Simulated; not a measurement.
The calculation used DFT PBE, scalar-relativistic, plane waves, PAW. Settings: cutoff 420 eV, Γ-centred meshes spaced at most about 0.3 Å⁻¹ (2π included), Gaussian smearing. No spin polarisation.

All energies are static (0 K, no zero-point motion).

Two relaxed structures of LiScZnC6N6:

1.

```
Li Sc Zn C N
1.0
     0.00000    5.62435    5.62435
     5.62435    0.00000    5.62435
     5.62435    5.62435    0.00000
Li Sc Zn C N
1 1 1 6 6
Direct
  0.75000 0.75000 0.75000
  0.00000 0.00000 0.00000
  0.50000 0.50000 0.50000
  0.79450 0.20550 0.20550
  0.79450 0.79450 0.20550
  0.20550 0.79450 0.20550
  0.20550 0.79450 0.79450
  0.20550 0.20550 0.79450
  0.79450 0.20550 0.79450
  0.69076 0.30924 0.30924
  0.69076 0.69076 0.30924
  0.30924 0.69076 0.30924
  0.30924 0.69076 0.69076
  0.30924 0.30924 0.69076
  0.69076 0.30924 0.69076
```

2.

```
Li Sc Zn C N
1.0
     0.00000    5.58357    5.58357
     5.58357    0.00000    5.58357
     5.58357    5.58357    0.00000
Li Sc Zn C N
1 1 1 6 6
Direct
  0.75000 0.75000 0.75000
  0.50000 0.50000 0.50000
  0.00000 0.00000 0.00000
  0.80105 0.19895 0.19895
  0.80105 0.80105 0.19895
  0.19895 0.80105 0.19895
  0.19895 0.80105 0.80105
  0.19895 0.19895 0.80105
  0.80105 0.19895 0.80105
  0.69611 0.30389 0.30389
  0.69611 0.69611 0.30389
  0.30389 0.69611 0.30389
  0.30389 0.69611 0.69611
  0.30389 0.30389 0.69611
  0.69611 0.30389 0.69611
```

**Question.** Which arrangement of the elements on these sites is preferred, and by what margin?

**Answer.** Cell 2 is lower, by 55 meV/atom. The two share one framework of sites and differ in which element sits where. Cell 1 has space group F-43m (No. 216), 23.7 Å³/atom and a gap of 3.46 eV on its mesh; cell 2 has space group F-43m (No. 216), 23.2 Å³/atom and a gap of 2.78 eV. The shortest distance is 1.17 Å (C–N) in cell 1 and 1.17 Å (C–N) in cell 2. Even the lower one lies +0.13 eV/atom against the reference forms of the elements (uncorrected), a margin that errors in the energy of the gaseous reference can exceed. In cell 1, Li is surrounded by 12 C at 4.01 Å and 12 N at 4.03 Å (long against the sum of covalent radii); Sc has 6 C at 2.31 Å; Zn is surrounded by 6 N at 2.15 Å; around C lie 1 N at 1.17 Å, 1 Sc at 2.31 Å, 4 C at 3.27 Å, 1 Zn at 3.31 Å, 4 N at 3.95 Å, 2 Li at 4.01 Å and 4 N at 4.18 Å; N has 1 C at 1.17 Å, 1 Zn at 2.15 Å, 4 N at 3.03 Å, 1 Sc at 3.48 Å, 4 C at 3.95 Å, 2 Li at 4.03 Å and 4 C at 4.18 Å. In cell 2, Li is surrounded by 12 C at 3.99 Å and 12 N at 3.99 Å (long against the sum of covalent radii); Sc has 6 N at 2.19 Å; Zn has 6 C at 2.22 Å; around C lie 1 N at 1.17 Å, 1 Zn at 2.22 Å, 4 C at 3.14 Å, 1 Sc at 3.36 Å and 2 Li at 3.99 Å; around N lie 1 C at 1.17 Å, 1 Sc at 2.19 Å, 4 N at 3.10 Å, 1 Zn at 3.39 Å, 2 Li at 3.99 Å and 8 C at 4.01–4.06 Å. Both come from invented guesses.

Kohn–Sham gaps at this level usually fall short of measured ones. Cells relaxed within their symmetry can be saddle points.
